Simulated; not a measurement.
Input and command of a plane-wave DFT calculation:

```yaml
crystal:
  lattice:
    - [4.4037936262, 0.0, 0.0]
    - [0.0, 4.4037936262, 0.0]
    - [0.0, 0.0, 4.4037936262]
  atoms:
    - { symbol: Ta, position: [0.5, 0.0, 0.0] }
    - { symbol: Ta, position: [0.0, 0.5, 0.0] }
    - { symbol: Ta, position: [0.0, 0.0, 0.5] }
    - { symbol: Ga, position: [0.0, 0.0, 0.0] }
basis:
  ecutwfc: 420
kpoints:
  mp_grid: { grid: [4, 4, 4] }
hamiltonian:
  xc: pbe
scf:
  occupations: { method: gaussian, width: 0.1 }
  lower_state_search: "off"
output:
  forces: true
  stress: true
  eigenvalues: true
relax:
  adjacent_minimum: "off"
  f_tol: 0.04
  max_steps: 70
  cell: { stress_tol: 0.4 }
```

```bash
dft run input.yaml --threads 1 --pin off --max-ram 2560MiB --backend cpu --events-out ev --progress --plain --runs-dir out
```

Processor: Intel(R) Xeon(R) Platinum 8259CL CPU @ 2.50GHz (Skylake/Cascade Lake), 1 thread, on a host shared with other jobs.

Task: How long does it run, and how much memory does it take?

Result: About 12 s on 1 thread of Intel(R) Xeon(R) Platinum 8259CL CPU @ 2.50GHz (Skylake/Cascade Lake), on a shared host, peak memory 0.44 GiB. It solves 32 bands at 10 k points (the mesh reduced by the symmetry that the task leaves, which can be less than the crystal's) with about 2109 plane waves (on the last cell), in 34 SCF iterations over 5 ionic steps.
